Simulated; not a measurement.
Put Ta₂Si in P6/mmm (No. 191): Ta on 2e; Si on 1a.

These are results of DFT PBE, scalar-relativistic, plane waves, PAW, not measurements. Cutoff 420 eV, Γ-centred mesh, Gaussian smearing, no spin polarisation.

Formation energies are uncorrected and refer to the elements' standard structures at the same level.

Problem. Predict the relaxed structure.

Solution.

Space group P6/mmm (No. 191). a = 2.883 Å, b = 2.883 Å, c = 7.829 Å, α = 90.00°, β = 90.00°, γ = 120.00°
| atom | site | symmetry | x | y | z |
| --- | --- | --- | --- | --- | --- |
| Ta | 2e | 6mm | 0.0000 | 0.0000 | 0.3210 |
| Si | 1a | 6/mmm | 0.0000 | 0.0000 | 0.0000 |

Ta has 1 Si at 2.51 Å and 7 Ta at 2.80–2.88 Å; Si is surrounded by 2 Ta at 2.51 Å and 6 Si at 2.88 Å. Another local minimum with the same sites may exist.

Problem. Where does its energy lie, and is it a metal?

Solution. The formation energy is +0.67 eV/atom. The gap on the 18×18×6 mesh of the 3-atom cell is 0 eV (a metal). A positive value: parting into the elements would lower its energy.

The last run used Gaussian smearing of 0.10 eV. Spin–orbit coupling, which can matter for Ta, is left out. A structure relaxed within its symmetry needn't be a true minimum. Another cell of Ta2Si relaxed alike, in P6_3/mmc, lies 0.79 eV/atom lower, so this cell isn't the stable form at this level.

Wall times, where recorded: PBE single point (3 atoms), 0.95 s; PBE cell relaxation (3 runs, 3 to 6 atoms), 9.5 to 36 s each. They ran on one thread of Intel Xeon 6975P-C (Granite Rapids). Launch command: `dft run input.yaml --threads 1 --pin off --max-ram 2560MiB --backend cpu --events-out ev --progress --plain --runs-dir out`. Each time covers all that its run computed. The hosts were shared with other jobs. The program was a development build.
